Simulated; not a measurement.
How far is this BP from the hull?

Level of theory: DFT PBE, scalar-relativistic, plane waves, PAW. All cells share a 420 eV cutoff and Γ-centred k meshes spaced at most about 0.3 Å⁻¹ (2π included). No spin polarisation.

The zero of energy is the elements' standard structures at the same level; no fitted shifts are applied. The references include black phosphorus.

These are static total energies at zero pressure. The reference form of P is held partly by dispersion forces, which this level lacks.

The competitors are the elements and 2 reference phases of this chemical system (from databases or known types: B6P, BP), relaxed at the same level; other known phases may be missing.

The candidate was reached from: a relaxed cell, shaken at random and relaxed again.

```
B P
1.0
     3.19936    0.00000    0.00000
    -1.59968    2.77073    0.00000
     0.00000    0.00000    5.30557
B P
2 2
Direct
  0.33333 0.66667 0.93710
  0.66667 0.33333 0.43710
  0.33333 0.66667 0.56291
  0.66667 0.33333 0.06291
```

Question: Where does it stand against these competitors?

Answer: Not the lowest form: another structure of the same formula lies lower. Its formation energy is -0.418 eV/atom. The lowest competing phase at this composition is this:

```csv
phase,space group,source,share of atoms,ΔE_f (eV/atom)
BP,F-43m (No. 216),Materials Project,1.0000,-0.429
```

The candidate lies 11 meV/atom above this phase. The same end was reached from a Materials Project cell. Such a margin is small enough for a metastable phase. Checks: no imaginary mode on a 3×3×1 q mesh. It has the wurtzite type.
